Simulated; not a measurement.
## B, all-electron reference calculation

Cell: elemental B in the ReO3 structure, strained and with atoms displaced, one atom being moved towards a neighbour.

PBE, LAPW, all electrons, scalar relativity, no spin–orbit coupling, point nucleus. k-points 2×2×2 (half-step shift), Fermi–Dirac smearing of 0.15 eV. The mesh is coarse, so the numbers hold for this sampling and aren't converged over the zone. For a metal, stress, forces and moments on so few k-points can be far from the converged ones. The run is spin-unpolarised. Atoms are numbered as listed.

```
B
1.0
     3.21213    0.16681    0.00895
     0.16681    3.14158   -0.07558
     0.00895   -0.07558    3.28675
B
4
Direct
  0.35945 0.18927 0.90173
  0.86762 0.18800 0.86419
  0.32300 0.63792 0.89910
  0.37671 0.16732 0.40696
```

| atom | Fx (eV/Å) | Fy (eV/Å) | Fz (eV/Å) |
| --- | --- | --- | --- |
| B1 | 0.944 | -8.568 | 2.893 |
| B2 | -0.616 | -0.226 | -2.026 |
| B3 | -1.124 | 9.099 | 0.116 |
| B4 | 0.796 | -0.304 | -0.983 |

Stress xx yy zz yz xz xy in GPa, positive in compression: 3.30 34.70 -5.96 -19.05 4.83 25.31.

```json
{"All-electron free energy E − TS (its zero hangs on the relativistic scheme and nucleus)": "-2695.926 eV", "Pressure": "10.68 GPa", "Largest force": "9.169 eV/Å"}
```
